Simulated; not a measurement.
Method: DFT PBE, scalar-relativistic, plane waves, PAW. Settings: cutoff 420 eV, Γ-centred meshes spaced at most about 0.3 Å⁻¹, and about 0.25 Å⁻¹ or finer for metals (2π included), Gaussian smearing. Spin is collinear.

Each guess is relaxed in cell and atoms at zero pressure, on a coarse mesh first where it starts far from rest and then on a converged one. The steps can't lower the symmetry of the start, but it can rise. Energies are static (0 K, no zero-point motion).

Two unrelaxed guesses for HfVS3:

A. (collinear spin from parallel moments)

```xyz
5
Lattice="4.6503 0.0000 0.0000 0.0000 4.6503 0.0000 0.0000 0.0000 4.6503" Properties=species:S:1:pos:R:3 pbc="T T T"
Hf    0.0000    0.0000    0.0000
V     2.3252    2.3252    2.3252
S     0.0000    2.3252    2.3252
S     2.3252    0.0000    2.3252
S     2.3252    2.3252    0.0000
```

B. (collinear spin from parallel moments)

```xyz
5
Lattice="4.0755 0.0000 0.0000 0.0000 4.0755 0.0000 0.0000 0.0000 7.4312" Properties=species:S:1:pos:R:3 pbc="T T T"
Hf    0.0000    0.0000    3.7156
V     2.0378    2.0378    0.0000
S     0.0000    0.0000    1.7012
S     0.0000    0.0000    5.7299
S     2.0378    2.0378    3.7156
```

Question: Where do they end, and which end is lower?

Answer: B ends lower, by 0.54 eV/atom. A: Pm-3m at 20.1 Å³/atom → Pm-3m (cubic perovskite type) at 18.6 Å³/atom; B: P4/mmm at 24.7 Å³/atom → P4/mmm at 18.8 Å³/atom. Counting S atoms around Hf and V (those within 1.25 times the shortest such distance or 1.15 times the sum of covalent radii), the end of A has Hf 12, V 6 and the end of B has Hf 6, V 8. End of A. Conventional cell: a = 4.530 Å. Hf has 12 S at 3.20 Å; around V lie 6 S at 2.26 Å; S has 2 V at 2.26 Å, 4 Hf at 3.20 Å and 8 S at 3.20 Å. End of B. Conventional cell: a = 3.438 Å, c = 7.962 Å. Around Hf lie 4 S at 2.43 Å and 2 S at 2.60 Å; V is surrounded by 8 S at 2.80 Å; S on a site of symmetry 4mm is surrounded by 1 Hf at 2.60 Å, 1 S at 2.77 Å and 4 V at 2.80 Å; 1 more site not described.

Ends held by symmetry can be saddle points. These runs have no spin–orbit coupling, which can matter for Hf. No Hubbard U is applied to the 3d shell of V. Another magnetic order may lie lower.
